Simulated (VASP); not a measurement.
Write the native input for VASP 6.6.1 that does the following.

```
Task                   : single point
Functional             : PBE
Potentials or basis    : VASP PAW PBE potentials, release 64 (B, P)
Cutoff                 : 520 eV
k mesh                 : 12 × 12 × 6
Occupations            : gaussian, width 0.02 eV
Spin                   : no spin polarisation
Dipole correction      : no
Further INCAR settings : ALGO = Normal; EDIFF = 1e-07; NBANDS = 16
```

The structure of BP lies in POSCAR:

```
BP
1.0
    3.1993607370      0.0000000000      0.0000000000
   -1.5996803685      2.7707276741      0.0000000000
    0.0000000000      0.0000000000      5.3055685878
B P
2 2
Direct
    0.3333333333      0.6666666667      0.9370964220
    0.6666666667      0.3333333333      0.4370964220
    0.3333333333      0.6666666667      0.5629086908
    0.6666666667      0.3333333333      0.0629086908
```

The cell was built by a generator and needn't be a form met in nature.

These files were run (other wordings do the same):

INCAR

```
SYSTEM = BP
  PREC = Accurate
  ENCUT = 520
  EDIFF = 1E-7
  ISMEAR = 0
  SIGMA = 0.02
  LREAL = .False.
  LASPH = .True.
  NELM = 100
  ALGO = Normal
  ISIF = 2
  LWAVE = .False.
  LCHARG = .False.
  GGA = PE
  NBANDS = 16
```

KPOINTS

```
regular mesh
0
Gamma
  12 12 6
  0 0 0
```

Potentials or basis: VASP PAW PBE potentials, release 64 (B, P).

Run with:

```console
$ cat potpaw_PBE.64/B/POTCAR potpaw_PBE.64/P/POTCAR > POTCAR
$ mpirun -np 1 vasp_std > vasp.out
```

It gave:

```yaml
Pressure: -0.2 GPa
Largest_force: 0.005 eV/Å
Band_gap_on_the_k_mesh: 1.07 eV, indirect (least direct gap 2.73 eV)
```

Run time: 48 s on 1 thread of Intel(R) Xeon(R) Platinum 8259CL CPU @ 2.50GHz (Skylake/Cascade Lake), on a shared host, peak memory 0.18 GiB.
